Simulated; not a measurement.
# AgF: a single-point run

Aim: a sound single-point run of AgF. The structure is shown as the input types it.

Computed with an electronic-structure code (density functional or hybrid calculation with the settings of its input, plane waves (as first typed), unless a step's input says otherwise).

5 further runs of the same task are left out: 1 for a known fault of the program, 4 that didn't finish.

## (1) The starting structure

Symmetry: Fm-3m, No. 225, cubic system. Conventional cell: a = 4.920 Å, b = 4.920 Å, c = 4.920 Å, α = 90.00°, β = 90.00°, γ = 90.00°. Ag (site symmetry m-3m) has 6 F at 2.46 Å as nearest neighbours. Around F (site symmetry m-3m) lie 6 Ag at 2.46 Å.

Coordinates:

```
Ag F
1.0
     0.00000    2.45989    2.45989
     2.45989    0.00000    2.45989
     2.45989    2.45989    0.00000
Ag F
1 1
Direct
  0.00000 0.00000 0.00000
  0.50000 0.50000 0.50000
```

## (2) Input and run

The input, input.yaml:

```yaml
crystal:
  lattice:
    - [0.0, 2.4598884539, 2.4598884539]
    - [2.4598884539, 0.0, 2.4598884539]
    - [2.4598884539, 2.4598884539, 0.0]
  atoms:
    - { symbol: Ag, position: [0.0, 0.0, 0.0] }
    - { symbol: F, position: [0.5, 0.5, 0.5] }
kpoints:
  mp_grid: { grid: [6, 6, 6] }
hamiltonian:
  xc: r2scan
scf:
  occupations: { method: methfessel_paxton, width: 4 }
  n_extra_bands: 4
output:
  forces: true
  stress: true
  eigenvalues: true
```

Started as:

```console
> dft run input.yaml --threads 4 --pin off --max-ram 3686MiB --backend cpu --events-out ev --progress --plain --runs-dir out
```

Q: Will this input give a usable result? If not, why, and what should change?

The program finished normally. That alone doesn't make the input a sound one.

In the input, scf.occupations.method is methfessel_paxton; scf.occupations.width is 4. Occupations are smeared over electronvolts, wider than many features of the bands.

Run again and compare: set scf.occupations.method to fermi_dirac and scf.occupations.width to 0.02.

Run times: of two timed runs behind this (inputs of 2 atoms), the shorter took 0.76 s of wall time and the longer 0.83 s, on 4 threads (processor not recorded). For example: r2SCAN single point, 0.76 s. The program was a development build.
